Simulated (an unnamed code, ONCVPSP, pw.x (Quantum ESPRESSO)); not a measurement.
# What a changed setting does to a pw.x run (bcc Si)

Potential: optimised norm-conserving Vanderbilt (ONCV), ONCVPSP 4.0.1.1 (patched build), PBE; core [Ne], reference 3s2 3p2; waves: 3s: rc 1.70 bohr, ncon 3, nbas 6, qcut 4.6 1/bohr, 2 projectors, debl 3.8 Ha; 3p: rc 2.40 bohr, ncon 5, nbas 10, qcut 3.3 1/bohr, 2 projectors, debl 3.6 Ha; d scattering state at 0.12 Ha: rc 2.30 bohr, ncon 4, nbas 8, qcut 4 1/bohr, 1 projector; local part: polynomial inside 1.20 bohr (lpopt 1, dvloc0 6 Ha); core correction: Teter function, fcfact 5.5, rcfact 1.2.

The reference run (k-mesh 15³, cutoffs 50/200 Ry, Fermi–Dirac 0.01 Ry, mixing_beta 0.4, conv_thr 1e-9, no spin) gives 0.57 GPa at 14.593 Å³/atom, where all-electron LAPW gives 0.35 GPa. This run, with its own iteration cap, changes k-mesh points per axis to 8.

```
&control
  calculation='scf', prefix='x', pseudo_dir='./', outdir='./tmp', tstress=.true., disk_io='none'
/
&system
  ibrav=0, nat=1, ntyp=1, ecutwfc=50, ecutrho=200, nbnd=9,
  occupations='smearing', smearing='fd', degauss=0.01
/
&electrons
  conv_thr=1e-09, mixing_beta=0.4, electron_maxstep=50
/
ATOMIC_SPECIES
Si 1.0 Si.UPF
CELL_PARAMETERS angstrom
  -1.53943562 1.53943562 1.53943562
  1.53943562 -1.53943562 1.53943562
  1.53943562 1.53943562 -1.53943562
ATOMIC_POSITIONS crystal
Si 0.0000 0.0000 0.0000
K_POINTS automatic
8 8 8 0 0 0
```

```bash
pw.x < Si.scf.in > Si.scf.out
```

Problem. How does the run end?

Solution. It converges in 6 iterations; the free energy moves by -8.5 meV/atom and the pressure by -0.33 GPa.

```
Message from routine setup:
     using ibrav=0 with symmetry is DISCOURAGED, use correct ibrav instead
     lattice parameter (alat)  =       5.0387  a.u.
     unit-cell volume          =      98.4784 (a.u.)^3
     number of electrons       =         4.00
     number of Kohn-Sham states=            9
     kinetic-energy cutoff     =      50.0000  Ry
     charge density cutoff     =     200.0000  Ry
     scf convergence threshold =      1.0E-09
     Exchange-correlation= PBE
     number of k points=    29  Fermi-Dirac smearing, width (Ry)=  0.0100
     iteration #  1     ecut=    50.00 Ry     beta= 0.40
     total energy              =      -8.49554985 Ry
     estimated scf accuracy    <       0.00365911 Ry
     iteration #  2     ecut=    50.00 Ry     beta= 0.40
     total energy              =      -8.49516848 Ry
     estimated scf accuracy    <       0.00113064 Ry
     iteration #  3     ecut=    50.00 Ry     beta= 0.40
     total energy              =      -8.49522637 Ry
     estimated scf accuracy    <       0.00000509 Ry
     iteration #  4     ecut=    50.00 Ry     beta= 0.40
     total energy              =      -8.49522833 Ry
     estimated scf accuracy    <       0.00000002 Ry
     iteration #  5     ecut=    50.00 Ry     beta= 0.40
     total energy              =      -8.49522837 Ry
     estimated scf accuracy    <          4.2E-09 Ry
     iteration #  6     ecut=    50.00 Ry     beta= 0.40
     the Fermi energy is    10.5682 ev
!    total energy              =      -8.49522837 Ry
     estimated scf accuracy    <          8.0E-10 Ry
     smearing contrib. (-TS)   =      -0.00306624 Ry
     The total energy is F=E-TS. E is the sum of the following terms:
     one-electron contribution =       4.66361672 Ry
     hartree contribution      =       0.02964753 Ry
     xc contribution           =      -3.17760589 Ry
     ewald contribution        =     -10.00782050 Ry
     convergence has been achieved in   6 iterations
          total   stress  (Ry/bohr**3)                   (kbar)     P=        2.34
     Message from routine punch:
     Nothing written, as per user request (disk_io='none')
```

The run took about 1.6 s on one core of a shared host (Neoverse-V2, 96 threads, 742 GiB, load 62).

Quantum ESPRESSO was version 7.5.
